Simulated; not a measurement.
The calculation used an electronic-structure code, DFT PBE, scalar-relativistic, plane waves, PAW. All cells share a 420 eV cutoff and Γ-centred k meshes spaced at most about 0.3 Å⁻¹ (2π included). No spin polarisation.

Temperature and zero-point effects are left out.

**Question.** Order these relaxed structures of In2TeBr4 by energy, lowest first, with the energy over the lowest of them.
A.

```
In Te Br
1.0
     6.90703    0.00000    0.00000
     0.00000    4.53868    0.00000
    -0.12529    0.00000    8.80743
In Te Br
2 1 4
Direct
  0.26647 0.50000 0.17571
  0.74376 0.50000 0.71449
  0.49090 0.00000 0.64508
  0.36345 0.00000 0.95062
  0.59088 0.00000 0.35180
  0.03664 0.50000 0.54224
  0.84190 0.50000 0.99506
```

B.

```
In Te Br
1.0
    -3.91625    3.91625    4.29951
     3.91625   -3.91625    4.29951
     3.91625    3.91625   -4.29951
In Te Br
2 1 4
Direct
  0.75000 0.25000 0.50000
  0.25000 0.75000 0.50000
  0.00000 0.00000 0.00000
  0.25134 0.25134 0.50268
  0.25134 0.74866 0.00000
  0.74866 0.74866 0.49732
  0.74866 0.25134 0.00000
```

C.

```
In Te Br
1.0
     0.00000    4.29949    7.66465
     4.00021    0.00000    7.66465
     4.00021    4.29949    0.00000
In Te Br
2 1 4
Direct
  0.50000 0.00000 0.00000
  0.00000 0.50000 0.50000
  0.50000 0.50000 0.50000
  0.61438 0.12615 0.38562
  0.87385 0.38562 0.12615
  0.38562 0.87385 0.61438
  0.12615 0.61438 0.87385
```

**Answer.** A (0 meV/atom), B (101 meV/atom), C (130 meV/atom). Forms: A Pm; B I4/mmm; C Fmmm. Counting Br atoms around In and Te (those within 1.25 times the shortest such distance or 1.15 times the sum of covalent radii; the shortest distance is added where it is long for a bond; a slash parts the counts of unlike sites): A has In 2/6 from 3.1 Å, Te 2; B has In 8 from 3.5 Å, Te 4; C has In 8 from 3.4 Å, Te 4. All come from invented guesses.

Spin–orbit coupling, which can matter for Te, is left out. Cells relaxed within their symmetry can be saddle points. Some candidate types were left out of the draw beforehand, so a known form may be missing.
